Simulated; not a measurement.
Sr3CaF8 on the sites of the fluorite structure, 12 atoms and 96 valence electrons in a cell of about 186 Å³, was run 10 times in a PAW code, each time on 1 × NVIDIA H100 80GB HBM3 with 2 threads of AMD EPYC 7R13 Processor (Zen 3), with other jobs on the host. The times are single readings and vary with the host's load.

```
                   run  k mesh  irreducible k  cutoff (eV)  plane waves  bands  SCF iterations  wall time  peak host memory (GiB)
       relaxation, PBE   4×4×6             28          420         3803     60              46          ?                       ?
    relaxation, r2SCAN   4×4×6             28          500         4745     60              36       12 s                     1.4
            bands, PBE   4×4×6             28          420         3663     55               8          ?                       ?
  single point, r2SCAN   4×4×6             28          500         4745     55               7      7.8 s                     1.5
   single point, HSE06   2×2×4              9          420         3663     55              14       30 s                     1.9
 single point, PBE+SOC   4×4×6             28          420         3663    110              11          ?                       ?
field response, r2SCAN   4×4×6             52          500         4745     60              10       57 s                     3.9
    relaxation, PBEsol   4×4×6             28          420         3587     60              52          ?                       ?
     Γ phonons, PBEsol   4×4×6             52          420         3587     60              11          ?                       ?
    single point, PBE0   2×2×4              9          420         3663     55              15       28 s                     1.9
```

Q: Estimate the missing times and memories.

A:

| run | wall time | peak host memory (GiB) |
| --- | --- | --- |
| bands, PBE | 7.9 s | 1.1 |
| Γ phonons, PBEsol | 43 s | 2.8 |
| single point, PBE+SOC | 14 s | 1.3 |
| relaxation, PBEsol | 14 s | 1.2 |
| relaxation, PBE | 14 s | 1.2 |

Only the levels marked +SOC include spin-orbit coupling.
